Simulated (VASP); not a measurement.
# Al: band structure

Al, Fm-3m (no. 225), 1 atom in the cell. PBE; PAW potentials Al (PBE set).

What the run is for: bands; Route: KPOINTS_OPT.

## Input

INCAR:
```
SYSTEM = Al
ALGO = Normal ; EDIFF = 1E-7
ENCUT = 480 ; GGA = PE
GGA_COMPAT = .FALSE. ; ISMEAR = 1
LASPH = .TRUE. ; LCHARG = .FALSE.
LREAL = .FALSE. ; LWAVE = .FALSE.
NBANDS = 26 ; NELM = 120
PREC = Accurate ; SIGMA = 0.05
```

KPOINTS:
```
Automatic mesh
0
Gamma
  18 18 18
  0 0 0
```

KPOINTS_OPT:
```
path GXWKGLUWLK,UX
12
line-mode
reciprocal
 0.0000000000  0.0000000000  0.0000000000  G
 0.5000000000  0.0000000000  0.5000000000  X

 0.5000000000  0.0000000000  0.5000000000  X
 0.5000000000  0.2500000000  0.7500000000  W

 0.5000000000  0.2500000000  0.7500000000  W
 0.3750000000  0.3750000000  0.7500000000  K

 0.3750000000  0.3750000000  0.7500000000  K
 0.0000000000  0.0000000000  0.0000000000  G

 0.0000000000  0.0000000000  0.0000000000  G
 0.5000000000  0.5000000000  0.5000000000  L

 0.5000000000  0.5000000000  0.5000000000  L
 0.6250000000  0.2500000000  0.6250000000  U

 0.6250000000  0.2500000000  0.6250000000  U
 0.5000000000  0.2500000000  0.7500000000  W

 0.5000000000  0.2500000000  0.7500000000  W
 0.5000000000  0.5000000000  0.5000000000  L

 0.5000000000  0.5000000000  0.5000000000  L
 0.3750000000  0.3750000000  0.7500000000  K

 0.6250000000  0.2500000000  0.6250000000  U
 0.5000000000  0.0000000000  0.5000000000  X
```

POSCAR:
```
Al
1.0
    0.0000000000      2.0248050000      2.0248050000
    2.0248050000      0.0000000000      2.0248050000
    2.0248050000      2.0248050000      0.0000000000
Al
1
Direct
    0.0000000000      0.0000000000      0.0000000000
```

Commands:
```
cat potpaw_PBE.64/Al/POTCAR > POTCAR
mpirun -np 1 vasp_std > vasp.out
```

## Result

- Smallest gap over path and mesh (eV): 0.000
- Fermi level (eV): 7.923

VASP 6.6.1 took 68 s on 1 core (Intel Xeon Platinum 8488C (Sapphire Rapids)), a shared host.
